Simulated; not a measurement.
## Charge transition levels of Si started at a second open point in β-Si3N4 (first site at 0.879, 0.486, 0.417 in fractions of the cell)

Supercell of 43 atoms (a = 7.625 Å, b = 7.625 Å, c = 8.731 Å, α = 90.00°, β = 90.00°, γ = 120.00°), the single k point (¼, ¼, ¼) without its symmetry partners, the program with PAW and plane waves, without spin–orbit coupling. Each charge state was relaxed with PBEsol; other functionals are single points on PBEsol atoms; where several starts ran, each row takes the lowest. The valence top and gap of the host come from its small cell on a dense mesh, with the band extrema sought between the mesh points, lined up by the mean potential. Energies hold the monopole and alignment terms (assumed dielectric constant 8) and put the Fermi level at the host's valence top.

PBEsol (host gap 4.19 eV):

```tsv
charge	energy less that of q = +3 (eV)	moment (μB)	nearest atoms to the placed atom or the middle of the vacant sites (Å)
+3	0.000	1.0	N 1.74, N 1.74, N 1.77, Si 2.32
+2	0.048	0 (no spin)	N 1.77, N 1.77, N 1.81, Si 2.36
+1	2.510	1.0	N 1.81, N 1.81, N 1.89, Si 2.31
0	4.162	0 (no spin)	N 1.69, N 2.03, Si 2.16, Si 2.40
```

**Question.** Where do the PBEsol transition levels lie? A level (q/q′) is [E(q′) − E(q)]/(q − q′).

**Answer.** Among the charges computed, from the valence top: (+3/+2) at 0.05 eV; (+2/0) at 2.06 eV. The state +1 is never the lowest among those computed.

**Question.** With a host gap of 5.76 eV, estimate where HSE06 puts the levels of the charges +3, +2, +1, 0.

**Answer.** Among the charges computed, from the valence top: (+3/+2) at 0.94 eV; (+2/0) at 3.00 eV. The state +1 is never the lowest among those computed.

HSE06 (host gap 5.76 eV):

| charge | energy less that of q = +3 (eV) | moment (μB) | nearest atoms to the placed atom or the middle of the vacant sites (Å) |
| --- | --- | --- | --- |
| +3 | 0.000 | 1.0 | N 1.74, N 1.74, N 1.77, Si 2.32 |
| +2 | 0.936 | 0 (no spin) | N 1.77, N 1.77, N 1.81, Si 2.36 |
| +1 | 4.405 | 1.0 | N 1.81, N 1.81, N 1.89, Si 2.31 |
| 0 | 6.941 | 0 (no spin) | N 1.69, N 2.03, Si 2.16, Si 2.40 |

**Question.** By HSE06 the formation energies against the elements at the valence top are 2.80 eV (q = +3), 3.74 eV (q = +2), 7.21 eV (q = +1), 9.75 eV (q = 0). Which of these states is stable with the Fermi level 2.88 eV above the valence top?

**Answer.** E(q) + q·E_F gives 11.44 eV (q = +3), 9.50 eV (q = +2), 10.09 eV (q = +1), 9.75 eV (q = 0), so q = +2.

A level within a few tenths of an eV of an edge may be shallow, or near the edge only because that functional's gap is too small. A cell of this size at one k point can't place a shallow carrier.

Each state relaxed from few starts and may have missed a lower structure; the structure can change with the charge, also beyond the atoms listed.

The alignment term reaches 0.42 eV here, and the levels are uncertain by a good part of that.

Run times: 15 of the runs behind this (inputs of 2 to 43 atoms) took 2.1 to 99 s of wall time each (median 39 s), on 2 to 8 threads of Arm Neoverse V2 (where recorded), plus one NVIDIA GB300 GPU for one of the runs. Among them: PBEsol single point (4 runs, 2 to 42 atoms), 2.1 to 6.9 s each on 7 to 8 threads, plus one NVIDIA GB300 GPU for one of the runs; HSE06 single point (7 runs, 2 to 43 atoms), 33 to 99 s each on 2 to 7 threads; PBEsol relaxation (3 runs, 43 atoms), 39 to 51 s each on 7 threads. Launch command of the longest: `dft run in.yaml --threads 7 --pin off --max-ram 26600MiB --runs-dir r --events-out ev --progress --plain`. The times give a sense of scale, and aren't a controlled comparison. Some machines were shared with other jobs. The program was a development build.
